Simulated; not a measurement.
SrFBr as a Janus 2H monolayer was relaxed with 5 functionals in a plane-wave code, cell and atoms free, the symmetry of the start kept (meshes: PBE 12×12×1, r2SCAN 6×6×1, PBEsol 6×6×1, LDA 6×6×1, HSE06 6×6×1). Values at 0 K without nuclear motion; spin polarisation is off, and the phase may be a hypothetical one.

The PBEsol result:
```
Sr F Br
1.0
     3.92040    0.00000    0.00000
    -1.96020    3.39517    0.00000
     0.00000    0.00000   30.72112
Sr F Br
1 1 1
Cartesian
  0.0000 2.2634 9.3037
  1.9602 1.1317 10.3549
  1.9602 1.1317 7.3414
```
The sheet repeats along a and b alone.

In-plane lattice: a = 3.920 Å, b = 3.920 Å, γ = 120.0°; thickness between the outer nuclei 3.01 Å. Sr has 3 F at 2.50 Å and 3 Br at 3.00 Å; F has 3 Sr at 2.50 Å and 1 Br at 3.01 Å; Br has 3 Sr at 3.00 Å and 1 F at 3.01 Å.

Task: How does the cell change with HSE06?

Result: a = 3.971 Å; the area differs by +2.6 % from PBEsol's. Around Sr lie 3 F at 2.53 Å and 3 Br at 3.02 Å; around F lie 3 Sr at 2.53 Å and 1 Br at 3.03 Å; around Br lie 3 Sr at 3.02 Å and 1 F at 3.03 Å.

Task: What lattice does LDA give?

Result: a = 3.852 Å; the area differs by -3.5 % from PBEsol's. Sr is surrounded by 3 F at 2.45 Å and 3 Br at 2.96 Å; F is surrounded by 3 Sr at 2.45 Å and 1 Br at 2.98 Å; Br is surrounded by 3 Sr at 2.96 Å and 1 F at 2.98 Å.

Task: Held at the r2SCAN cell, what mean stress do LDA and PBE find, and does its sign point to their own minimum?

Result: Yes. LDA -1.76 N/m, and its relaxed area is -5.5 % from r2SCAN's; PBE +0.46 N/m, and its relaxed area is +1.4 % from r2SCAN's. Compression counts positive, so a positive stress asks for a larger cell.

Wall time of the runs with 3 atoms in the input: LDA single point, 5.6 s; PBEsol relaxation, 7 s; PBE band structure, 7.4 s; LDA relaxation, 9 s; r2SCAN relaxation, 24 s; PBE relaxation, 39 s; HSE06 relaxation, 6.3 min. They ran on 4 threads of Arm Neoverse V2. Launch command: `dft run input.yaml --threads 4 --pin off --max-ram 5529MiB --backend cpu --events-out ev --progress --plain --runs-dir out`. The times give a sense of scale, and aren't a controlled comparison. The hosts were shared, and the program was a development build.
